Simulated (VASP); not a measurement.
# 2H-MoTe2 under arsenene, AA: relaxation and electronic structure, part 3 of 4

How does 2H-MoTe2 under arsenene, AA behave as a surface?

VASP 6.6.1; PBE with D3(BJ), no spin polarisation; plane waves and PAW (Te, Mo, As).

So far. Step 2 (Surface relaxation): The run ended after 29 ionic steps, 0.159 eV below its first step, once forces and stress met EDIFFG = -0.02. Step 3 (Vacuum level and density of states): The vacuum level lies 4.73 eV above the highest filled level at the upper face; both faces agree, as the slab has next to no dipole.

### Step 4. The slab in a field, field -0.1

A field across the slab, with the atoms held, gives the electronic response: the dipole changes linearly with the field, and the energy has a linear term from the slab's own dipole and a quadratic one from its polarisability.

File INCAR:

```
SYSTEM = Te2MoAs2
PREC = Normal
ENCUT = 300
EDIFF = 1E-06
NELM = 120
ISMEAR = -1
SIGMA = 0.05
LREAL = .FALSE.
ALGO = Fast
GGA = PE
IVDW = 12
NBANDS = 20
LORBIT = 11
LWAVE = .FALSE.
LCHARG = .FALSE.
KPAR = 2
IDIPOL = 3
LDIPOL = .TRUE.
DIPOL = 0.5 0.5 0.501
EFIELD = -0.1
LVHAR = .TRUE.
```

File POSCAR:

```
Te2MoAs2
1.0
    3.5345989697      0.0000000000      0.0000000000
   -1.7672994848      3.0610524999      0.0000000000
    0.0000000000      0.0000000000     26.3241026306
Te Mo As
2 1 2
Direct
    0.3333333333      0.6666666667      0.3476275504
    0.3333333333      0.6666666667      0.4844550462
    0.0000000000      0.0000000000      0.4160794416
    0.6666666667      0.3333333333      0.6009175159
    0.3333333333      0.6666666667      0.6546851564
```

File KPOINTS:

```
Automatic mesh
0
Gamma
12 12 1
0 0 0
```

PAW data sets: Te, Mo and As (PBE family, release 64).

Run with:

```
mpirun -np 2 vasp_std
```

What it wrote:

```text
[... set-up lines as in an earlier step ...]
 entering main loop
       N       E                     dE             d eps       ncg     rms          rms(c)
DAV:   1     0.140534788038E+03    0.14053E+03   -0.72729E+03   760   0.682E+02
DAV:   2    -0.141546410479E+02   -0.15469E+03   -0.15121E+03  1172   0.156E+02
DAV:   3    -0.275786879075E+02   -0.13424E+02   -0.13243E+02   932   0.538E+01
DAV:   4    -0.280555014519E+02   -0.47681E+00   -0.47522E+00  1264   0.110E+01
DAV:   5    -0.280609564946E+02   -0.54550E-02   -0.54530E-02  1128   0.123E+00    0.167E+01
RMM:   6    -0.275390687390E+02    0.52189E+00   -0.18534E+00   789   0.586E+00    0.701E+00
RMM:   7    -0.274731979800E+02    0.65871E-01   -0.11357E+00   812   0.424E+00    0.473E+00
RMM:   8    -0.272828953616E+02    0.19030E+00   -0.52711E-01   792   0.354E+00    0.703E-01
RMM:   9    -0.272830560175E+02   -0.16066E-03   -0.74265E-02   927   0.133E+00    0.409E-01
RMM:  10    -0.272819355374E+02    0.11205E-02   -0.11492E-02   963   0.466E-01    0.275E-01
RMM:  11    -0.272820198296E+02   -0.84292E-04   -0.36069E-03   925   0.297E-01    0.176E-01
RMM:  12    -0.272818373749E+02    0.18245E-03   -0.11121E-03   987   0.172E-01    0.332E-02
RMM:  13    -0.272818818450E+02   -0.44470E-04   -0.37463E-04  1070   0.706E-02    0.365E-02
RMM:  14    -0.272819319325E+02   -0.50088E-04   -0.85815E-05   944   0.407E-02    0.199E-02
RMM:  15    -0.272819805154E+02   -0.48583E-04   -0.46116E-05   936   0.247E-02    0.108E-02
RMM:  16    -0.272820154117E+02   -0.34896E-04   -0.17074E-05   936   0.140E-02    0.723E-03
RMM:  17    -0.272820815012E+02   -0.66089E-04   -0.11647E-05   845   0.111E-02    0.100E-02
RMM:  18    -0.272820951855E+02   -0.13684E-04   -0.28052E-06   714   0.668E-03    0.565E-03
RMM:  19    -0.272821044442E+02   -0.92587E-05   -0.12295E-06   596   0.426E-03    0.202E-03
RMM:  20    -0.272821165953E+02   -0.12151E-04   -0.21736E-06   686   0.539E-03    0.226E-03
RMM:  21    -0.272821190516E+02   -0.24564E-05   -0.31669E-07   499   0.301E-03    0.506E-04
RMM:  22    -0.272821202960E+02   -0.12444E-05   -0.28774E-07   475   0.197E-03    0.677E-04
RMM:  23    -0.272821209727E+02   -0.67666E-06   -0.38572E-08   308   0.131E-03
   1 F= -.29261292E+02 E0= -.29261282E+02  d E =-.189468E-04
```

Wall time 41 s (2 MPI ranks of AMD EPYC 7R43, shared host); peak memory 0.35 GiB; 80 s of CPU time.

Parts of OUTCAR (step 4):

```text
The static configuration has the point symmetry C_3v.

 Found     19 irreducible k-points:

   NELECT =      28.0000    total number of electrons

 dipolmoment           0.000000      0.000000     -0.060304 electrons x Angstroem

 E-fermi :   0.2661

 k-point     1 :       0.0000    0.0000    0.0000
  band No.  band energies     occupation
    ...
     10      -1.2654      2.00000
     11      -1.2156      2.00000
     12      -0.5605      2.00000
     13      -0.5605      2.00000
     14      -0.2444      1.99993
     15       1.8753      0.00000
     16       2.7153      0.00000
     17       2.7155      0.00000
     18       2.9195      0.00000
     19       2.9640      0.00000
    ...

 k-point     2 :       0.0833   -0.0000    0.0000
  band No.  band energies     occupation
    ...
     10      -1.4399      2.00000
     11      -1.3933      2.00000
     12      -1.0463      2.00000
     13      -0.7850      2.00000
     14      -0.1632      1.99963
     15       2.1476      0.00000
     16       2.3788      0.00000
     17       2.5902      0.00000
     18       2.7534      0.00000
     19       2.8306      0.00000
    ...

 Edisp (eV)   -1.97917

  Total      -0.10557    -0.10557    -0.15234    -0.00000     0.00000    -0.00000
  in kB      -0.59388    -0.59388    -0.85697    -0.00000     0.00000    -0.00000
  external pressure =       -0.68 kB  Pullay stress =        0.00 kB

 POSITION                                       TOTAL-FORCE (eV/Angst)
 -----------------------------------------------------------------------------------
     -0.00000      2.04070      9.15098        -0.000000      0.000000      0.018706
     -0.00000      2.04070     12.75284         0.000000      0.000000     -0.000644
      0.00000      0.00000     10.95292         0.000000     -0.000000     -0.011834
      1.76730      1.02035     15.81861        -0.000000     -0.000000     -0.014962
     -0.00000      2.04070     17.23400        -0.000000     -0.000000      0.008734
 -----------------------------------------------------------------------------------
    total drift:                                0.000004     -0.000001     -0.000729

  FREE ENERGIE OF THE ION-ELECTRON SYSTEM (eV)
  ---------------------------------------------------
  free  energy   TOTEN  =       -29.2612918172 eV

  energy  without entropy=      -29.2612728704  energy(sigma->0) =      -29.26128234

 vacuum level on the upper side and lower side of the slab         5.317         3.787

 total charge
# of ion       s       p       d       tot
------------------------------------------
    1        1.384   1.977   0.060   3.421
    2        1.389   1.972   0.064   3.424
    3        0.358   0.435   4.407   5.201
    4        1.298   1.381   0.048   2.727
    5        1.296   1.382   0.045   2.724
--------------------------------------------------
tot          5.726   7.148   4.623  17.498

[... 8 parts as in an earlier step ...]

[... 5 further parts left out ...]
```

Numbers from this step:

```
Fermi energy                   : 0.2661 eV
dipole moment                  : 0, 0, -0.06030 e·Å
gap on the k-mesh              : 0.8449 eV
least direct gap on the k-mesh : 1.051 eV
```

Zero at the Fermi level. The planar average of the electrostatic potential by height:

height (Å), planar average of the electrostatic potential (eV) and a bar from the least value:
```
      0.0        4.3 #############################
      0.5        3.5 ############################
      1.0        3.6 ############################
      1.5        3.6 ############################
      2.0        3.7 ############################
      2.5        3.7 ############################
      3.0        3.8 ############################
      3.5        3.8 ############################
      4.0        3.9 #############################
      4.5        3.9 #############################
      5.0        4.0 #############################
      5.5        4.0 #############################
      6.0        4.1 #############################
      6.5        4.1 #############################
      7.0        4.0 #############################
      7.5        3.5 ############################
      8.0        1.6 ##########################
      8.5       -7.4 ##############
      9.0      -18.0 
      9.5      -15.5 ###
     10.0       -5.5 ################
     10.5       -5.3 #################
     11.0       -6.5 ###############
     11.5       -4.9 #################
     12.0       -7.0 ##############
     12.5      -17.1 #
     13.0      -16.8 ##
     13.5       -4.8 #################
     14.0        2.0 ##########################
     14.5        2.7 ###########################
     15.0       -0.4 #######################
     15.5       -7.9 #############
     16.0       -9.4 ###########
     16.5       -8.0 #############
     17.0       -9.4 ###########
     17.5       -8.2 #############
     18.0       -1.1 ######################
     18.5        3.0 ###########################
     19.0        4.0 #############################
     19.5        4.3 #############################
     20.0        4.4 #############################
     20.5        4.5 #############################
     21.0        4.6 #############################
     21.5        4.6 #############################
     22.0        4.7 ##############################
     22.5        4.7 ##############################
     23.0        4.8 ##############################
     23.5        4.8 ##############################
     24.0        4.9 ##############################
     24.5        4.9 ##############################
     25.0        5.0 ##############################
     25.5        5.0 ##############################
     26.0        5.0 ##############################
```

VASP counts the dipole in electrons times Å, so a positive number points the physical dipole along −c. A positive EFIELD is likewise a physical field along −c.

Energy at zero smearing: -29.26128 eV.

### Step 5. The slab in a field, field 0.1

INCAR, as its differences from that of step 4:

```diff
@@ -19,3 +19,3 @@
 DIPOL = 0.5 0.5 0.501
-EFIELD = -0.1
+EFIELD = 0.1
 LVHAR = .TRUE.
```

POSCAR is that of step 4.

KPOINTS is that of step 4.

Run with:

```
mpirun -np 2 vasp_std
```

What it wrote:

```text
[... set-up lines as in an earlier step ...]
 entering main loop
       N       E                     dE             d eps       ncg     rms          rms(c)
DAV:   1     0.140049767537E+03    0.14005E+03   -0.72679E+03   760   0.682E+02
DAV:   2    -0.133259453919E+02   -0.15338E+03   -0.14944E+03  1156   0.156E+02
DAV:   3    -0.275084185656E+02   -0.14182E+02   -0.13865E+02   924   0.544E+01
DAV:   4    -0.280532600678E+02   -0.54484E+00   -0.54189E+00  1228   0.116E+01
DAV:   5    -0.280601336996E+02   -0.68736E-02   -0.68693E-02  1128   0.132E+00    0.165E+01
RMM:   6    -0.275549196205E+02    0.50521E+00   -0.22183E+00   839   0.627E+00    0.695E+00
RMM:   7    -0.274682670208E+02    0.86653E-01   -0.12269E+00   776   0.449E+00    0.469E+00
RMM:   8    -0.272789652100E+02    0.18930E+00   -0.53867E-01   825   0.361E+00    0.689E-01
RMM:   9    -0.272819583527E+02   -0.29931E-02   -0.80887E-02   961   0.137E+00    0.317E-01
RMM:  10    -0.272821877467E+02   -0.22939E-03   -0.14015E-02   988   0.500E-01    0.235E-01
RMM:  11    -0.272821200286E+02    0.67718E-04   -0.26009E-03   989   0.236E-01    0.814E-02
RMM:  12    -0.272820949113E+02    0.25117E-04   -0.10372E-03  1082   0.123E-01    0.354E-02
RMM:  13    -0.272821408339E+02   -0.45923E-04   -0.18284E-04  1026   0.567E-02    0.246E-02
RMM:  14    -0.272822074486E+02   -0.66615E-04   -0.60586E-05   990   0.300E-02    0.882E-03
RMM:  15    -0.272822463789E+02   -0.38930E-04   -0.19845E-05   991   0.162E-02    0.642E-03
RMM:  16    -0.272823169480E+02   -0.70569E-04   -0.14224E-05   859   0.128E-02    0.603E-03
RMM:  17    -0.272823526593E+02   -0.35711E-04   -0.74318E-06   798   0.818E-03    0.225E-03
RMM:  18    -0.272823671942E+02   -0.14535E-04   -0.17019E-06   655   0.490E-03    0.230E-03
RMM:  19    -0.272823797271E+02   -0.12533E-04   -0.14292E-06   646   0.367E-03    0.996E-04
RMM:  20    -0.272823873661E+02   -0.76390E-05   -0.39147E-07   522   0.271E-03    0.951E-04
RMM:  21    -0.272823908320E+02   -0.34658E-05   -0.36611E-07   463   0.203E-03    0.577E-04
RMM:  22    -0.272823927884E+02   -0.19565E-05   -0.59209E-08   351   0.150E-03    0.446E-04
RMM:  23    -0.272823941954E+02   -0.14070E-05   -0.10217E-07   378   0.149E-03    0.120E-04
RMM:  24    -0.272823944505E+02   -0.25509E-06   -0.17709E-08   233   0.116E-03
   1 F= -.29261565E+02 E0= -.29261557E+02  d E =-.175060E-04
```

Wall time 38 s (2 MPI ranks); peak memory 0.35 GiB.

OUTCAR, selected parts (step 5):

```text
   NELECT =      28.0000    total number of electrons

 dipolmoment           0.000000      0.000000      0.063026 electrons x Angstroem

 E-fermi :   0.2536

 k-point     1 :       0.0000    0.0000    0.0000
  band No.  band energies     occupation
    ...
     10      -1.2260      2.00000
     11      -1.1819      2.00000
     12      -0.6125      2.00000
     13      -0.6125      2.00000
     14      -0.2684      1.99994
     15       1.8232      0.00000
     16       2.7368      0.00000
     17       2.7370      0.00000
     18       2.8915      0.00000
     19       2.8937      0.00000
    ...

 Edisp (eV)   -1.97917

  Total      -0.10950    -0.10950    -0.14728    -0.00000     0.00000    -0.00000
  in kB      -0.61597    -0.61597    -0.82850    -0.00000     0.00000    -0.00000
  external pressure =       -0.69 kB  Pullay stress =        0.00 kB

 POSITION                                       TOTAL-FORCE (eV/Angst)
 -----------------------------------------------------------------------------------
     -0.00000      2.04070      9.15098        -0.000000      0.000000      0.002263
     -0.00000      2.04070     12.75284         0.000000      0.000000     -0.015924
      0.00000      0.00000     10.95292        -0.000000     -0.000000      0.019481
      1.76730      1.02035     15.81861        -0.000000      0.000000     -0.016173
     -0.00000      2.04070     17.23400         0.000000     -0.000000      0.010354
 -----------------------------------------------------------------------------------
    total drift:                                0.000004     -0.000001     -0.000936

  FREE ENERGIE OF THE ION-ELECTRON SYSTEM (eV)
  ---------------------------------------------------
  free  energy   TOTEN  =       -29.2615652951 eV

  energy  without entropy=      -29.2615477890  energy(sigma->0) =      -29.26155654

 vacuum level on the upper side and lower side of the slab         3.807         5.292

[... 8 parts as in an earlier step ...]

[... 9 further parts left out ...]
```

Numbers from this step:

| Property | Result |
| --- | --- |
| electronic cycles | 24 |
| Fermi energy | 0.2536 eV |
| dipole moment | 0, 0, 0.06303 e·Å |
| gap on the k-mesh | 0.8769 eV |
| least direct gap on the k-mesh | 1.038 eV |

The planar average of the electrostatic potential oscillates, so the rows of the table below give means over windows of 1 Å about each position, cut where the curve ends. Its maxima inside the range that stand out by 2 % of the span (Å: eV): 0.5: 5.04, 10.2: -4.16, 11.8: -4.25, 14.3: 2.82, 16.6: -8.04, 19.9: 4.11. Its minima: 9.2: -18.8, 10.9: -6.47, 12.7: -18.8, 16.1: -9.49, 16.9: -9.45.

Zero at the Fermi level. Table of planar average of the electrostatic potential by height; means over each step:

height (Å), planar average of the electrostatic potential (eV) and a bar from the least value:
```
        0        4.8 ##############################
        1        5.0 ##############################
        2        4.9 ##############################
        3        4.8 ##############################
        4        4.7 ##############################
        5        4.6 #############################
        6        4.5 #############################
        7        4.2 #############################
        8        0.5 #######################
        9      -15.6 
       10       -7.4 ############
       11       -5.9 ##############
       12       -8.6 ##########
       13      -14.7 #
       14        1.1 ########################
       15       -1.5 #####################
       16       -8.9 ##########
       17       -8.9 ##########
       18       -1.9 ####################
       19        3.8 ############################
       20        4.1 #############################
       21        4.0 #############################
       22        3.9 ############################
       23        3.8 ############################
       24        3.7 ############################
       25        3.6 ############################
       26        3.6 ############################
```

Energy at zero smearing: -29.26156 eV.

### Step 6. Putting the energies together

This step: slab, PBE + D3(BJ); plane waves and PAW (VASP 6.6.1).

No new run; the numbers come from the runs before.

Numbers from this step:

| Item | Value |
| --- | --- |
| polarisability per area of the slab or monolayer | 0.8207 Å |
| ionisation potential at the upper face | 4.733 eV |

[end of part 3 of 4]

[Lines on the potential files, build, host, timing and source positions are cut from VASP's logs without a mark.]

[Logs are printed without paths, hosts, clocks, repeated set-up lines and the standing remarks that a program may print on its own settings, such as how far it seeks lower states.]

[Hosts, paths, dates, database ids (printed as entryN), source tags and the programs' standing remarks are cut or masked in the printed files.]

[In band tables of VASP the shares of atoms and orbitals are scaled to a sum of 1 inside the atoms' spheres.]

[Runs that stopped without an error message from VASP are left out.]
